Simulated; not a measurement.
The computed numbers are results of PBE, scalar-relativistic (no spin polarisation) in a plane-wave PAW code at 420 eV, Γ-centred 10×10×10 mesh, 0.05 eV Gaussian smearing; PAW files: the program's generated set soft_2.

A crystal of composition XS2, relaxed at this level of theory, gives this pattern between 10° and 80°.

Cu Kα1 powder pattern (kinematic, no thermal factors).
```tsv
2θ (°)	relative intensity
14.70	100
25.13	64
26.56	15
29.64	4
31.70	82
35.10	20
43.04	24
43.36	34
45.12	2
46.03	32
47.44	23
50.77	9
51.58	3
53.40	6
54.70	16
56.94	3
56.97	5
61.53	3
62.02	9
62.75	8
64.37	5
66.21	8
68.94	7
69.61	2
72.25	14
72.86	1
74.18	1
74.21	5
78.25	9
78.66	2
78.68	5
79.34	8
79.50	2
79.57	6
```

**Question.** Which lattice and cell does the pattern come from?

**Answer.** Trigonal, space group R-3m (No. 166), a = 4.170 Å, b = 4.170 Å, c = 18.070 Å, α = 90.00°, β = 90.00°, γ = 120.00°. The line positions fix the lattice at most, not the space group, and lines under 1 % of the strongest aren't listed; this is the group of the computed cell.

A compound XS2 has these computed properties.

| Quantity | Value |
| --- | --- |
| Band gap | 1.14 eV |
| Smallest direct gap | 1.20 eV |
| Bader charges | X 1.89; S -0.94 e |
| f electrons (orthogonalised atomic orbitals) | X 1.08 |
| Formation energy from the elements (0 K, uncorrected) | -1.71 eV/atom |

Sites: X on 3a, S on 6c.

**Question.** Which element is X?
A. La
B. Nd
C. Ba
D. Ce

**Answer.** D. X is Ce, so the compound is CeS2.

This is a trial structure; measured cells of the compound in the Crystallography Open Database are in space group Pnma.

Scalar-relativistic only: spin–orbit splittings of the heavy atoms' levels are missing. The structure is built of weakly bound layers, and this functional has no dispersion term, so their spacing and all that hangs on it (volume, the soft elastic constants, low modes, dielectric constants) are poorly given.

Wall times with 3 atoms in the input, where recorded: PBE fixed-volume relaxation (7 runs), 25 to 35 s each; PBE single point, 32 s. They ran on 2 threads of Arm Neoverse V2. Launch command: `dft run input.yaml --threads 2 --pin off --max-ram 2662MiB --backend cpu --events-out ev --progress --plain --runs-dir out`. This isn't a like-for-like benchmark. The hosts were shared, so the times are rough. The program was a development build.
